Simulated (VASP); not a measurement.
# Os: kinetic-energy density

Os, P6_3/mmc (no. 194), 2 atoms in the cell. PBE; PAW potentials Os (PBE set).

## Input

INCAR:
```
SYSTEM = Os
PREC = Accurate
ENCUT = 520
EDIFF = 1E-7
ISMEAR = 1
SIGMA = 0.1
LREAL = .FALSE.
LASPH = .TRUE.
ALGO = Normal
NELM = 100
ISIF = 2
LWAVE = .FALSE.
LCHARG = .TRUE.
LTAU = .TRUE.
```

KPOINTS:
```
k-points
0
Gamma
  9 9 5
```

POSCAR:
```
Os
1.0
    2.7341000000      0.0000000000      0.0000000000
   -1.3670500000      2.3678000565      0.0000000000
    0.0000000000      0.0000000000      4.3197000000
Os
2
Direct
    0.6666666667      0.3333333333      0.7500000000
    0.3333333333      0.6666666667      0.2500000000
```

Commands:
```
cat potpaw_PBE.64/Os/POTCAR > POTCAR
mpirun -np 1 vasp_std > vasp.out
```

## Result

- Kinetic energy of the pseudo orbitals (eV): 350.85

VASP 6.6.1 took 7.1 s on 1 core (Intel Xeon Platinum 8488C (Sapphire Rapids)), a shared host.
